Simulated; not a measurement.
TiGe₂: computed properties

Theory: DFT PBE, scalar-relativistic, plane waves, PAW.

Settings: cutoff 420 eV, Γ-centred mesh 12×12×18 on the computed 3-atom cell, Gaussian smearing of 0.10 eV; no spin polarisation.

The structure is relaxed at this level of theory with its symmetry kept, and needn't be the ground state of this composition.

```yaml
crystal:
  lattice:
    - [4.85664, 0.00000, 0.00000]
    - [-2.42832, 4.20597, 0.00000]
    - [0.00000, 0.00000, 2.65668]
  atoms:
    - { symbol: Ti, position: [0.00000, 0.00000, 0.50000] }
    - { symbol: Ge, position: [0.33333, 0.66667, 0.50000] }
    - { symbol: Ge, position: [0.66667, 0.33333, 0.50000] }
```

- Space group: P6/mmm (No. 191)
- Volume per atom: 18.09 Å³
- Formation energy from the elements' standard states (uncorrected): +0.219 eV/atom
- Kohn–Sham band gap: none (metal)
- Density of states at the Fermi level: 3.5 states/eV per cell
- Orbital (Löwdin) character within 0.5 eV of the Fermi level: Ti 3d 64 %, Ge 4p 28 %
- Bader charge by site (e): Ti (1 in the cell) 0.80, Ge (2 in the cell) -0.40

The cell was found from a structure generator's guess, not taken from experiment. Löwdin shares on free-atom orbitals overweight diffuse shells.

Wall-clock times with 3 atoms in the input, where recorded: PBE single point, 47 s; PBE cell relaxation, 4 min. They ran on one thread of Arm Neoverse V1. This isn't a like-for-like benchmark. The hosts were shared, so the times are rough. The program was a development build.
